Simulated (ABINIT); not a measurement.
# AlCl (Fm-3m) in ABINIT: settings compared

One crystal, AlCl, is run at these levels: LDA, PBE; tasks: single point.

All numbers are computed with ABINIT 10.8.3 (patched build); they aren't measurements. Logs are shortened: lines on timing, memory, paths and dates and some standing lists are left out, and cuts for length are marked. The log counts tension as positive stress, the text compression.

## (1) The structure

It takes space group Fm-3m (No. 225, cubic). Conventional cell: a = 5.697 Å, b = 5.697 Å, c = 5.697 Å, α = 90.00°, β = 90.00°, γ = 90.00°. Around Al (site symmetry m-3m) lie 6 Cl at 2.85 Å. Cl (site symmetry m-3m) has 6 Al at 2.85 Å as nearest neighbours.

The cell was built by a generator and needn't be a form met in nature.

## (2) Single point, LDA (cell relaxed)

The input, run.abi:

```
pp_dirpath "./"
pseudos "Al.upf, Cl.upf"

acell 7.7871682777 7.7871682777 7.7871682777
rprim
     0.0000000000     0.7071067812     0.7071067812
     0.7071067812     0.0000000000     0.7071067812
     0.7071067812     0.7071067812     0.0000000000
ntypat 2
znucl 13 17
natom 2
typat 1 2
xred
     0.5000000000     0.5000000000     0.5000000000
     0.0000000000     0.0000000000     0.0000000000
chkprim 0
chksymtnons 0
tolsym 1.0e-6

ecut 28.0

kptopt 1
ngkpt 6 6 6
nshiftk 1
shiftk 0.0 0.0 0.0

ixc 7

nband 9
occopt 3
tsmear 0.00183747

nstep 100
tolvrs 1.0e-10

iomode 3
prtwf 0
prtden 0
prteig 0
prtebands 0
```

Potentials or basis: PseudoDojo NC SR LDA v0.4.1 standard.

The run is started by

```
$ abinit run.abi > log 2>&1
```

run.abo:

```text
.Version 10.8.3 of ABINIT
 Symmetries : space group Fm -3 m (#225); Bravais cF (face-center cubic)
================================================================================
 Values of the parameters that define the memory need of the present run
     intxc =       0    ionmov =       0      iscf =       7    lmnmax =       6
     lnmax =       6     mgfft =      40  mpssoang =       3    mqgrid =    3001
     natom =       2  nloc_mem =       1    nspden =       1   nspinor =       1
    nsppol =       1      nsym =      48    n1xccc =    2501    ntypat =       2
    occopt =       3   xclevel =       1
       mpw =        2382          nfft =       64000          nkpt =          16
================================================================================
================================================================================

--------------------------------------------------------------------------------
------------- Echo of variables that govern the present computation ------------
--------------------------------------------------------------------------------
 -outvars: echo values of preprocessed input variables --------
            acell      7.7871682777E+00  7.7871682777E+00  7.7871682777E+00 Bohr
              amu      2.69815390E+01  3.54527000E+01
          chkprim           0
      chksymtnons           0
             ecut      2.80000000E+01 Hartree
              ixc           7
         kptrlatt        6    0    0      0    6    0      0    0    6
          kptrlen      4.67230097E+01
            natom           2
            nband           9
            ngfft          40      40      40
             nkpt          16
            nstep         100
             nsym          48
           ntypat           2
           occopt           3
           prtden           0
        prtebands           0
           prteig           0
            prtwf           0
            rprim      0.0000000000E+00  7.0710678120E-01  7.0710678120E-01
                       7.0710678120E-01  0.0000000000E+00  7.0710678120E-01
                       7.0710678120E-01  7.0710678120E-01  0.0000000000E+00
          spgroup         225
           tolsym      1.00000000E-06
           tolvrs      1.00000000E-10
           tsmear      1.83747000E-03 Hartree
            typat      1  2
           xangst      2.9138399581E+00  2.9138399581E+00  2.9138399581E+00
                       0.0000000000E+00  0.0000000000E+00  0.0000000000E+00
            xcart      5.5063594955E+00  5.5063594955E+00  5.5063594955E+00
                       0.0000000000E+00  0.0000000000E+00  0.0000000000E+00
             xred      5.0000000000E-01  5.0000000000E-01  5.0000000000E-01
                       0.0000000000E+00  0.0000000000E+00  0.0000000000E+00
            znucl       13.00000   17.00000

================================================================================

 chkinp: Checking input parameters for consistency.

[... 91 lines left out ...]
 ------------------------------------------------
 Atom  Sphere_radius  Integrated_density
    1        2.00000          0.83113184
    2        2.00000          5.01788770
================================================================================

 ----iterations are completed or convergence reached----

 Mean square residual over all n,k,spin=   24.727E-07; max=  18.309E-05
 reduced coordinates (array xred) for    2 atoms
       0.500000000000      0.500000000000      0.500000000000
       0.000000000000      0.000000000000      0.000000000000
 rms dE/dt=  0.0000E+00; max dE/dt=  0.0000E+00; dE/dt below (all hartree)
    1       0.000000000000      0.000000000000      0.000000000000
    2       0.000000000000      0.000000000000      0.000000000000

 cartesian coordinates (angstrom) at end:
    1      2.91383995808496     2.91383995808496     2.91383995808496
    2      0.00000000000000     0.00000000000000     0.00000000000000

 cartesian forces (hartree/bohr) at end:
    1     -0.00000000000000    -0.00000000000000    -0.00000000000000
    2     -0.00000000000000    -0.00000000000000    -0.00000000000000
 frms,max,avg= 0.0000000E+00 0.0000000E+00   0.000E+00  0.000E+00  0.000E+00 h/b

 cartesian forces (eV/Angstrom) at end:
    1     -0.00000000000000    -0.00000000000000    -0.00000000000000
    2     -0.00000000000000    -0.00000000000000    -0.00000000000000
 frms,max,avg= 0.0000000E+00 0.0000000E+00   0.000E+00  0.000E+00  0.000E+00 e/A
 length scales=  7.787168277700  7.787168277700  7.787168277700 bohr
              =  4.120791987230  4.120791987230  4.120791987230 angstroms
 Fermi (or HOMO) energy (hartree) =   0.14952   Average Vxc (hartree)=  -0.32458
 Eigenvalues (hartree) for nkpt=  16  k points:
 kpt#   1, nband=  9, wtk=  0.00463, kpt=  0.0000  0.0000  0.0000 (reduced coord)
  -0.47148   -0.01751   -0.01751   -0.01751   -0.00563    0.33327    0.33337    0.33357
   0.34310
      occupation numbers for kpt#   1
   2.00000    2.00000    2.00000    2.00000    2.00000    0.00000    0.00000    0.00000
   0.00000
 prteigrs : prtvol=0 or 1, do not print more k-points.

--- !EnergyTerms
iteration_state     : {dtset: 1, }
comment             : Components of total free energy in Hartree
kinetic             :  6.24841566772646E+00
hartree             :  3.24821877396524E+00
xc                  : -5.47382543458062E+00
Ewald energy        : -1.41513999275070E+01
psp_core            :  2.83297643145022E-01
local_psp           : -1.16778495355370E+01
non_local_psp       :  2.74134031540333E+00
internal            : -1.87818024973846E+01
'-kT*entropy'       : -4.77214604979349E-05
total_energy        : -1.87818502188451E+01
total_energy_eV     : -5.11080180719156E+02
band_energy         : -1.09432864440234E+00
...

 Cartesian components of stress tensor (hartree/bohr^3)
  sigma(1 1)=  8.64499325E-07  sigma(3 2)=  0.00000000E+00
  sigma(2 2)=  8.64499325E-07  sigma(3 1)=  0.00000000E+00
  sigma(3 3)=  8.64499325E-07  sigma(2 1)=  0.00000000E+00

-Cartesian components of stress tensor (GPa)         [Pressure= -2.5434E-02 GPa]
- sigma(1 1)=  2.54344483E-02  sigma(3 2)=  0.00000000E+00
- sigma(2 2)=  2.54344483E-02  sigma(3 1)=  0.00000000E+00
- sigma(3 3)=  2.54344483E-02  sigma(2 1)=  0.00000000E+00

== END DATASET(S) ==============================================================
================================================================================

 -outvars: echo values of variables after computation  --------
            acell      7.7871682777E+00  7.7871682777E+00  7.7871682777E+00 Bohr
           etotal     -1.8781850219E+01
            fcart     -0.0000000000E+00 -0.0000000000E+00 -0.0000000000E+00
                      -0.0000000000E+00 -0.0000000000E+00 -0.0000000000E+00
            rprim      0.0000000000E+00  7.0710678120E-01  7.0710678120E-01
                       7.0710678120E-01  0.0000000000E+00  7.0710678120E-01
                       7.0710678120E-01  7.0710678120E-01  0.0000000000E+00
           strten      8.6449932498E-07  8.6449932498E-07  8.6449932498E-07
                       0.0000000000E+00  0.0000000000E+00  0.0000000000E+00
           xangst      2.9138399581E+00  2.9138399581E+00  2.9138399581E+00
                       0.0000000000E+00  0.0000000000E+00  0.0000000000E+00
             xred      5.0000000000E-01  5.0000000000E-01  5.0000000000E-01
                       0.0000000000E+00  0.0000000000E+00  0.0000000000E+00
 Calculation completed.
```

Wall time 11 s (1 thread of Arm Neoverse V1, shared host); peak memory 0.07 GiB.

Results:

* Free energy: -511.0802 eV
* Pressure: 0.0 GPa
* Band gap on the k mesh: 0.21 eV, direct
* Valence electrons inside the program's atomic spheres: Al 0.83; Cl 5.02

## (3) Single point, LDA

The input, run.abi:

```
# Pseudopotentials
pp_dirpath "./"
pseudos "Al.LDA_PW-JTH.xml, Cl.LDA_PW-JTH.xml"

# Structure
acell 3*1.0 Angstrom
rprim
     0.0000000000     2.8486347600     2.8486347600
     2.8486347600     0.0000000000     2.8486347600
     2.8486347600     2.8486347600     0.0000000000
ntypat 2
znucl 13 17
natom 2
typat 1 2
xred
     0.5000000000     0.5000000000     0.5000000000
     0.0000000000     0.0000000000     0.0000000000

# Plane-wave basis
ecut 19.0
pawecutdg 38.0

# k points
kptopt 1
ngkpt 6 6 6
nshiftk 1
shiftk 0.0 0.0 0.0

# Exchange and correlation
ixc 7

# Bands and occupations
nband 9
occopt 3
tsmear 0.05 eV

# SCF cycle
nstep 100
tolvrs 1.0e-9

# Output
iomode 3
prtwf 0
prtden 0
prteig 0
prtebands 0
```

Potentials or basis: JTH PAW LDA v2.0.

The run is started by

```
$ abinit run.abi > log 2>&1
```

It took 4.4 s on 1 thread of Arm Neoverse V1, shared host; peak memory 0.07 GiB.

It converged, with:

- Free energy: -471.1796 eV
- Pressure: 2.0 GPa
- Band gap on the k mesh: 0.61 eV, direct
- Valence electrons inside the program's atomic spheres: Al 0.73; Cl 4.30

Levels at points of the mesh, in eV from the valence-band top:
```tsv
k point	band 3	band 4	band 5	band 6	band 7	band 8
(0.00, 0.00, 0.00)	-4.59	-4.59	-3.99	5.32	5.32	5.33
(0.50, 0.00, 0.00)	-4.76	-4.76	0.00	0.61	2.39	2.39
(0.50, 0.50, 0.00)	-5.43	-5.43	-3.29	2.48	4.09	5.14
```

A k mesh can miss the band edges. A hybrid or GW would open this gap; LDA tends to underestimate it.

## (4) Single point, PBE (atoms moved at random)

The input, run.abi:

```
# Pseudopotentials
pp_dirpath "./"
pseudos "Al.upf, Cl.upf"

# Structure
acell 7.6129089251 7.6129089251 7.6129089251
rprim
     0.0000000000     0.7071067812     0.7071067812
     0.7071067812     0.0000000000     0.7071067812
     0.7071067812     0.7071067812     0.0000000000
ntypat 2
znucl 13 17
natom 2
typat 1 2
xred
     0.5338760000     0.4925780000     0.4823490000
    -0.0212990000    -0.0375520000     0.0459160000
chkprim 0
chksymtnons 0
tolsym 1.0e-6

# Plane-wave basis
ecut 37.5

# k points
kptopt 1
ngkpt 6 6 6
nshiftk 1
shiftk 0.0 0.0 0.0

# Exchange and correlation
ixc 11

# Bands and occupations
nband 9
occopt 3
tsmear 0.00183747

# SCF cycle
nstep 100
tolvrs 1.0e-10

# Output
iomode 3
prtwf 0
prtden 0
prteig 0
prtebands 0
enunit 2
prtvol 2
```

Potentials or basis: PseudoDojo NC SR PBE v0.4 stringent.

The run is started by

```
$ abinit run.abi > log 2>&1
```

run.abo:

```text
.Version 10.8.3 of ABINIT
 Symmetries : space group P1 (#  1); Bravais aP (primitive triclinic)
================================================================================
 Values of the parameters that define the memory need of the present run
     intxc =       0    ionmov =       0      iscf =       7    lmnmax =       6
     lnmax =       6     mgfft =      45  mpssoang =       3    mqgrid =    3001
     natom =       2  nloc_mem =       1    nspden =       1   nspinor =       1
    nsppol =       1      nsym =       1    n1xccc =    2501    ntypat =       2
    occopt =       3   xclevel =       2
       mpw =        3455          nfft =       91125          nkpt =         112
================================================================================
================================================================================

--------------------------------------------------------------------------------
[... 1547 lines left out ...]
- sigma(1 1)= -6.06700061E+00  sigma(3 2)= -2.26703487E-02
- sigma(2 2)= -6.05895257E+00  sigma(3 1)= -8.92712460E-02
- sigma(3 3)= -6.15001996E+00  sigma(2 1)=  1.01319078E-02

== END DATASET(S) ==============================================================
================================================================================

 -outvars: echo values of variables after computation  --------
            acell      7.6129089251E+00  7.6129089251E+00  7.6129089251E+00 Bohr
           etotal     -1.8728065662E+01
            fcart      1.6628382522E-03  4.1435541102E-04 -4.1355619415E-03
                      -1.6628382522E-03 -4.1435541102E-04  4.1355619415E-03
            rprim      0.0000000000E+00  7.0710678120E-01  7.0710678120E-01
                       7.0710678120E-01  0.0000000000E+00  7.0710678120E-01
                       7.0710678120E-01  7.0710678120E-01  0.0000000000E+00
           strten     -2.0621315924E-04 -2.0593961210E-04 -2.0903492971E-04
                      -7.7054949008E-07 -3.0342679782E-06  3.4437654520E-07
           xangst      2.7772109388E+00  2.8948538571E+00  2.9239925420E+00
                       2.3825981117E-02  7.0124841841E-02 -1.6764500415E-01
             xred      5.3387600000E-01  4.9257800000E-01  4.8234900000E-01
                      -2.1299000000E-02 -3.7552000000E-02  4.5916000000E-02
 Calculation completed.
```

Wall time 2 min (1 thread of Arm Neoverse V1, shared host); peak memory 0.13 GiB.

What came out:

| Item | Value |
| --- | --- |
| Free energy | -509.6166 eV |
| Pressure | 6.1 GPa |
| Largest force | 0.230 eV/Å |
| Band gap on the k mesh | 0.56 eV, direct |
| Valence electrons inside the program's atomic spheres | Al 0.84; Cl 5.04 |

Forces on the atoms (eV/Å):
```
Al   0.086  0.021 -0.213
Cl  -0.086 -0.021  0.213
```

## (5) Overview

| level | potentials or basis | cell | cutoff (eV) | fine-grid cutoff | gap on the mesh (eV) | pressure (GPa) |
| --- | --- | --- | --- | --- | --- | --- |
| LDA | PseudoDojo NC SR LDA v0.4.1 standard | cell relaxed | 762 | - | 0.21 | 0.0 |
| LDA | JTH PAW LDA v2.0 | as given | 517 | 1034.03 eV | 0.61 | 2.0 |
| PBE | PseudoDojo NC SR PBE v0.4 stringent | atoms moved at random | 1020 | - | 0.56 | 6.1 |

Alike in all rows: task single point; no spin polarisation; k mesh 6 × 6 × 6; smearing fermi-dirac 0.05 eV.

Total energies depend on the potentials used, so only differences within one code and one set of settings carry meaning.
